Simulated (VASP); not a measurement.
# HBr (P1) in VASP: single point with PBE

Aim: the single point of HBr with PBE.

All numbers are computed with VASP 6.6.1; they aren't measurements. Logs are shortened: lines on timing, memory, paths and dates and some standing lists are left out, and cuts for length are marked.

## (1) Starting point

The typed cell holds 8 atoms: a = 7.142 Å, b = 4.271 Å, c = 7.142 Å, α = 87.45°, β = 106.20°, γ = 86.98°.

The cell was built by a generator and needn't be a form met in nature.

## (2) Single point, PBE

Contents of INCAR:

```
SYSTEM = HBr
PREC = Accurate
ENCUT = 520
EDIFF = 1E-6
ISMEAR = -1
SIGMA = 0.1
LREAL = .False.
LASPH = .True.
NELM = 100
ALGO = Normal
ISIF = 2
LWAVE = .False.
LCHARG = .False.
GGA = PE
NBANDS = 26
```

Contents of KPOINTS:

```
Automatic mesh
0
Gamma
  3 4 3
  0 0.5 0
```

Contents of POSCAR:

```
HBr
1.0
   -5.7113260000      2.8967070000      3.1621100000
   -0.0108980000     -2.8948710000      3.1404320000
    5.7116110000      2.9184560000      3.1424010000
H Br
4 4
Direct
    0.0494160000      0.0272790000      0.0079780000
    0.9497350000      0.4473130000      0.5087260000
    0.4971750000      0.5674820000      0.9627190000
    0.5275140000      0.0074040000      0.4732770000
    0.2786970000      0.5588500000      0.2618190000
    0.2360570000      0.0654970000      0.7514150000
    0.7572100000      0.0915760000      0.3031050000
    0.7277160000      0.5487040000      0.7758890000
```

Potentials or basis: VASP PAW PBE potentials, release 64 (H, Br).

The run is started by

```bash
> cat potpaw_PBE.64/H/POTCAR potpaw_PBE.64/Br/POTCAR > POTCAR
> mpirun -np 1 vasp_std > vasp.out
```

OUTCAR:

```text
SYSTEM = HBr
   PREC = Accurate
   ENCUT = 520
   EDIFF = 1E-6
   ISMEAR = -1
   LREAL = .False.
   LASPH = .True.
   NELM = 100
   ISIF = 2
   GGA = PE

 ion  position               nearest neighbor table
   1  0.049  0.027  0.008-
   2  0.950  0.447  0.509-
   3  0.497  0.567  0.963-
   4  0.528  0.007  0.473-
   5  0.279  0.559  0.262-
   6  0.236  0.065  0.751-
   7  0.757  0.092  0.303-
   8  0.728  0.549  0.776-

  LATTYP: Found a triclinic cell.
 ALAT       =     8.1573208801
 B/A-ratio  =     1.4003341140
 C/A-ratio  =     0.5235969778
 COS(alpha) =     0.0051106060
 COS(beta)  =     0.4846287266
 COS(gamma) =     0.7028723274

  Lattice vectors:

 A1 = (   5.7225090000,   5.8133270000,   0.0019690000)
 A2 = (  11.4229370000,   0.0217490000,  -0.0197090000)
 A3 = (   0.0108980000,   2.8948710000,  -3.1404320000)

Analysis of symmetry for initial positions (statically):
=====================================================================
 Subroutine PRICEL returns:
 Original cell was already a primitive cell.

 Routine SETGRP: Setting up the symmetry group for a
 triclinic supercell.

 Subroutine GETGRP returns: Found  1 space group operations
 (whereof  1 operations were pure point group operations)
 out of a pool of  2 trial point group operations.

The static configuration has the point symmetry C_1 .

Analysis of symmetry for dynamics (positions and initial velocities):
=====================================================================
 Subroutine PRICEL returns:
 Original cell was already a primitive cell.

 Routine SETGRP: Setting up the symmetry group for a
 triclinic supercell.

 Subroutine GETGRP returns: Found  1 space group operations
 (whereof  1 operations were pure point group operations)
 out of a pool of  2 trial point group operations.

The dynamic configuration has the point symmetry C_1 .

 Subroutine INISYM returns: Found  1 space group operations
 (whereof  1 operations are pure point group operations),
 and found     1 'primitive' translations

----------------------------------------------------------------------------------------

                                     Primitive cell

  volume of cell :     208.5407

  direct lattice vectors                    reciprocal lattice vectors
    -5.711326000  2.896707000  3.162110000    -0.087570700  0.086175835  0.079133565
    -0.010898000 -2.894871000  3.140432000     0.000603546 -0.172666597  0.159264411
     5.711611000  2.918456000  3.142401000     0.087516772  0.085842080  0.079433500

  length of vectors
     7.142065232  4.271148560  7.142448438     0.146140423  0.234902683  0.146074395

  position of ions in fractional coordinates (direct lattice)
     0.049416000  0.027279000  0.007978000
     0.949735000  0.447313000  0.508726000
     0.497175000  0.567482000  0.962719000
     0.527514000  0.007404000  0.473277000
     0.278697000  0.558850000  0.261819000
     0.236057000  0.065497000  0.751415000
     0.757210000  0.091576000  0.303105000
     0.727716000  0.548704000  0.775889000

  ion indices of the primitive-cell ions
   primitive index   ion index
                 1           1
                 2           2
                 3           3
                 4           4
                 5           5
                 6           6
                 7           7
                 8           8

----------------------------------------------------------------------------------------

 KPOINTS: Automatic mesh

Automatic generation of k-mesh.
 Grid dimensions read from file:
 generate k-points for:    3    4    3

 Generating k-lattice:

  Cartesian coordinates                     Fractional coordinates (reciprocal lattice)
    -0.029190233  0.028725278  0.026377855     0.333333333  0.000000000  0.000000000
     0.000150887 -0.043166649  0.039816103     0.000000000  0.250000000  0.000000000
     0.029172257  0.028614027  0.026477833     0.000000000  0.000000000  0.333333333

  Length of vectors
     0.048713474  0.058725671  0.048691465

  Shift w.r.t. Gamma in fractional coordinates (k-lattice)
     0.000000000  0.500000000  0.000000000

 Subroutine IBZKPT returns following result:
 ===========================================

 Found     18 irreducible k-points:

 Following reciprocal coordinates:
            Coordinates               Weight
  0.000000  0.125000  0.000000      2.000000
  0.333333  0.125000  0.000000      2.000000
 -0.333333  0.125000  0.000000      2.000000
  0.000000  0.375000  0.000000      2.000000
  0.333333  0.375000  0.000000      2.000000
 -0.333333  0.375000  0.000000      2.000000
[... 10 lines left out ...]
  0.333333 -0.125000  0.333333      2.000000
 -0.333333 -0.125000  0.333333      2.000000
   k-points           NKPTS =     18   k-points in BZ     NKDIM =     18   number of bands    NBANDS=     26
   number of dos      NEDOS =    301   number of ions     NIONS =      8
   total plane-waves  NPLWV =  93312
   dimension x,y,z NGX =    54 NGY =   32 NGZ =   54
   dimension x,y,z NGXF=   108 NGYF=   64 NGZF=  108
   ions per type =               4   4
   NGX,Y,Z   is equivalent  to a cutoff of  12.57, 12.46, 12.57 a.u.
   NGXF,Y,Z  is equivalent  to a cutoff of  25.14, 24.91, 25.14 a.u.
 SYSTEM =  HBr
   PREC   = accura    normal or accurate (medium, high low for compatibility)
   ISTART =      0    job   : 0-new  1-cont  2-samecut
   ICHARG =      2    charge: 1-file 2-atom 10-const
   ISPIN  =      1    spin polarized calculation?
   LNONCOLLINEAR =      F non collinear calculations
   LSORBIT =      F    spin-orbit coupling
   LASPH  =      T    aspherical Exc in radial PAW
   ENCUT  =  520.0 eV  38.22 Ry    6.18 a.u.  13.28  7.94 13.28*2*pi/ulx,y,z
   NELM   =    100;   NELMIN=  2; NELMDL= -5     # of ELM steps
   EDIFF  = 0.1E-05   stopping-criterion for ELM
   LREAL  =      F    real-space projection
[... 7 lines left out ...]
   TEBEG  =    0.0;   TEEND  =   0.0 temperature during run
   PSTRESS=    0.0 pullay stress
   NELECT =      32.0000    total number of electrons
   NUPDOWN=      -1.0000    fix difference up-down
   EMIN   =  10.00;   EMAX   =-10.00  energy-range for DOS
   EFERMI =   0.00;   METHOD = LEGACY
   ISMEAR =    -1;   SIGMA  =   0.10  broadening in eV -4-tet -1-fermi 0-gaus
   EFERMI_NEDOS =   21; number of points for ismear=-14 and -15
   IALGO  =     38    algorithm
   IMIX   =      4    mixing-type and parameters
     AMIX     =   0.40;   BMIX     =  1.00
     AMIX_MAG =   1.60;   BMIX_MAG =  1.00
  volume/ion in A,a.u.               =      26.07       175.91
  Fermi-wavevector in a.u.,A,eV,Ry     =   0.876451  1.656253 10.451548  0.768167
  Thomas-Fermi vector in A             =   1.996263
   LORBIT       =      0    0 simple, 1 ext, 2 COOP (PROOUT), +10 PAW based schemes
   GGA     = PE    functional components
   LHFCALC =     F    Hartree Fock is set to
   AEXX    =    0.0000 exact exchange contribution
   IVDW    =     0    specifies the selected vdW correction
   LEPSILON=     F    determine dielectric tensor
   LRPA    =     F    only Hartree local field effects (RPA)
 non-spin polarized calculation
  energy-cutoff  :      520.00
  volume of cell :      208.54
 maximum number of plane-waves:      5643
 NGX is ok and might be reduce to    54
   NGX = 27   NGY = 15   NGZ = 27

 number of electron      31.9999998 magnetization

 Free energy of the ion-electron system (eV)
  ---------------------------------------------------
  ext. energy  EPLUGINS =         0.00000000
  ---------------------------------------------------
  free energy    TOTEN  =       -11.63457597 eV

  energy without entropy =      -11.60279487  energy(sigma->0) =      -11.61868542

 E-fermi :  -2.0627     XC(G=0):  -7.1325

 val. band max:       -2.4181327451   @ k =   0.0000   0.1250   0.0000
 cond. band min:      -1.8140577939   @ k =   0.0000   0.1250   0.0000
 fundamental gap:      0.6040749512
 Fermi energy:        -2.0626822947

 k-point     1 :       0.0000    0.1250    0.0000
  band No.  band energies     occupation
      1     -15.9663      2.00000
      2     -15.4372      2.00000
      3     -15.2729      2.00000
      4     -15.0798      2.00000
      5      -5.5305      2.00000
      6      -5.3828      2.00000
[... 18 lines left out ...]
     25       7.3642      0.00000
     26       7.5186      0.00000

 k-point     2 :       0.3333    0.1250    0.0000
  band No.  band energies     occupation
      1     -15.9575      2.00000
      2     -15.4150      2.00000
      3     -15.3056      2.00000
      4     -15.0830      2.00000
      5      -5.3861      2.00000
      6      -5.2310      2.00000
[... 18 lines left out ...]
     25       7.1441      0.00000
     26       7.3631      0.00000

 k-point     3 :      -0.3333    0.1250    0.0000
  band No.  band energies     occupation
      1     -15.9562      2.00000
      2     -15.4051      2.00000
      3     -15.3175      2.00000
      4     -15.0835      2.00000
      5      -5.2940      2.00000
      6      -5.1987      2.00000
[... 18 lines left out ...]
     25       7.3695      0.00000
     26       7.4828      0.00000

 k-point     4 :       0.0000    0.3750    0.0000
  band No.  band energies     occupation
      1     -15.8998      2.00000
      2     -15.3503      2.00000
      3     -15.2775      2.00000
      4     -15.0514      2.00000
      5      -5.3139      2.00000
      6      -5.0341      2.00000
[... 18 lines left out ...]
     25       7.1633      0.00000
     26       7.3436      0.00000

 k-point     5 :       0.3333    0.3750    0.0000
  band No.  band energies     occupation
      1     -15.8975      2.00000
      2     -15.3509      2.00000
      3     -15.2768      2.00000
      4     -15.0540      2.00000
      5      -5.3544      2.00000
      6      -5.1415      2.00000
[... 18 lines left out ...]
     25       6.8797      0.00000
     26       7.1312      0.00000

 k-point     6 :      -0.3333    0.3750    0.0000
  band No.  band energies     occupation
      1     -15.8962      2.00000
      2     -15.3248      2.00000
      3     -15.3050      2.00000
      4     -15.0542      2.00000
      5      -5.3384      2.00000
      6      -5.0566      2.00000
[... 253 lines left out ...]
 k-point    15 :      -0.3333   -0.3750    0.3333
  band No.  band energies     occupation
      1     -15.8956      2.00000
      2     -15.3497      2.00000
      3     -15.2779      2.00000
      4     -15.0559      2.00000
      5      -5.5004      2.00000
      6      -5.2550      2.00000
[... 18 lines left out ...]
     25       7.2914      0.00000
     26       7.5960      0.00000

 k-point    16 :       0.0000   -0.1250    0.3333
  band No.  band energies     occupation
      1     -15.9538      2.00000
      2     -15.4403      2.00000
      3     -15.2719      2.00000
      4     -15.0960      2.00000
      5      -5.3458      2.00000
      6      -5.1683      2.00000
[... 18 lines left out ...]
     25       7.2796      0.00000
     26       7.3824      0.00000

 k-point    17 :       0.3333   -0.1250    0.3333
  band No.  band energies     occupation
      1     -15.9470      2.00000
      2     -15.3979      2.00000
      3     -15.3216      2.00000
      4     -15.1006      2.00000
      5      -5.1766      2.00000
      6      -5.0407      2.00000
[... 18 lines left out ...]
     25       7.0062      0.00000
     26       7.2200      0.00000

 k-point    18 :      -0.3333   -0.1250    0.3333
  band No.  band energies     occupation
      1     -15.9503      2.00000
      2     -15.4094      2.00000
      3     -15.3050      2.00000
      4     -15.1006      2.00000
      5      -5.3037      2.00000
      6      -5.1307      2.00000
[... 18 lines left out ...]
     25       7.1202      0.00000
     26       7.2646      0.00000

------------------------ aborting loop because EDIFF is reached ----------------------------------------

  FORCE on cell =-STRESS in cart. coord.  units (eV):
  Direction    XX          YY          ZZ          XY          YZ          ZX
  --------------------------------------------------------------------------------------
  -------------------------------------------------------------------------------------
  Total      -13.4752113     -7.3618369     -6.5438891     -0.3437628     -0.2206192      0.7569519
  in kB     -103.5273912    -56.5595407    -50.2754095     -2.6410615     -1.6949740      5.8155121
  external PRESSURE =     -70.1207805 kB  Pullay stress =       0.0000000 kB

 VOLUME and BASIS-vectors are now :
 -----------------------------------------------------------------------------
  energy-cutoff  :      520.00
  volume of cell :      208.54
      direct lattice vectors                 reciprocal lattice vectors
    -5.711326000  2.896707000  3.162110000    -0.087570700  0.086175835  0.079133565
    -0.010898000 -2.894871000  3.140432000     0.000603546 -0.172666597  0.159264411
     5.711611000  2.918456000  3.142401000     0.087516772  0.085842080  0.079433500

 POSITION                                       TOTAL-FORCE (eV/Angst)
 -----------------------------------------------------------------------------------
     -0.23696      0.08746      0.26700        -1.314735      0.511572     -0.013045
     -2.52348      2.94089      6.00654         0.036470      0.604762     -1.434702
      2.65296      2.60704      6.37951        -1.372223     -0.144128     -0.135110
     -0.30971      2.88786      3.17854        -1.499529      0.130984     -0.104101
     -0.10241     -0.04639      3.45904        -0.306435     -0.689319      0.294645
      2.94288      2.68715      3.31337         1.341034     -0.329429      0.136366
     -2.59445      2.81291      3.63445         1.503376      0.193861      1.171605
      0.26937      2.78395      6.46244         1.612042     -0.278303      0.084341
 -----------------------------------------------------------------------------------
    total drift:                                0.000375      0.000007     -0.000011

  FREE ENERGIE OF THE ION-ELECTRON SYSTEM (eV)
  ---------------------------------------------------
  free  energy   TOTEN  =       -11.6345759712 eV

  energy  without entropy=      -11.6027948733  energy(sigma->0) =      -11.61868542
```

It took 57 s on 1 thread of AMD EPYC 9R45 (Zen 5), shared host; peak memory 0.28 GiB.

What came out:

* Free energy: -11.6346 eV
* Pressure: -7.0 GPa
* Largest force: 1.916 eV/Å
* Band gap on the k mesh: 0.60 eV, direct

Forces on the atoms (eV/Å):
```
H   -1.315  0.512 -0.013
H    0.036  0.605 -1.435
H   -1.372 -0.144 -0.135
H   -1.500  0.131 -0.104
Br  -0.306 -0.689  0.295
Br   1.341 -0.329  0.136
Br   1.503  0.194  1.172
Br   1.612 -0.278  0.084
```

Caveat: forces of over 1 eV/Å show positions far from the minimum, so gaps and moduli don't describe the material at rest. As with any semilocal functional, this PBE gap is likely too small.
